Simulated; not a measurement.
Relaxed free-standing sheet of GdBi:

```
CELL_PARAMETERS angstrom
5.20285 0.00000 0.00000
-2.60142 4.50580 0.00000
0.00000 0.00000 28.00000
ATOMIC_POSITIONS crystal
Gd 0.33333 0.66667 0.50007
Bi 0.66667 0.33333 0.49993
```

Computed with DFT PBE+D3(BJ), scalar-relativistic, plane waves, PAW. Plane waves to 420 eV, a k mesh through Γ of 9×9×1 on the computed 2-atom cell and Gaussian smearing (0.02 eV); collinear spin with starting moments 7.6 0.0 μB. No periodic images along c.

| Item | Value |
| --- | --- |
| Band gap on the sampled k points | 0.63 eV |
| Least direct gap | 0.64 eV (nearly direct) |
| Ionisation potential from the Kohn-Sham band edge | 4.35 eV |
| Electron affinity from the Kohn-Sham band edge | 3.71 eV |
| Moment | 7.00 μB per cell |
| Bader charges (e) | Gd1 1.47, Bi2 -1.47 |

The state reached may not be the lowest one. Spin-orbit coupling is left out, which matters for the bands of heavy elements. Without a Hubbard U the f levels lie too near the Fermi level, so gaps, band edges and the localisation of f electrons are unreliable. The sheet is a generated trial structure of the honeycomb type, which may not exist. Gaps are read on the k points sampled, so a band crossing between them can be missed.

The PBE+D3(BJ) single point behind this (2 atoms in its input) took 74 s of wall time on 4 threads of Arm Neoverse V2, with a peak memory of 1.4 GiB. Launch command: `dft run input.yaml --threads 4 --pin off --max-ram 10240MiB --backend cpu --events-out ev --progress --plain --runs-dir out`. The host was shared, so the time is rough. The program was a development build.
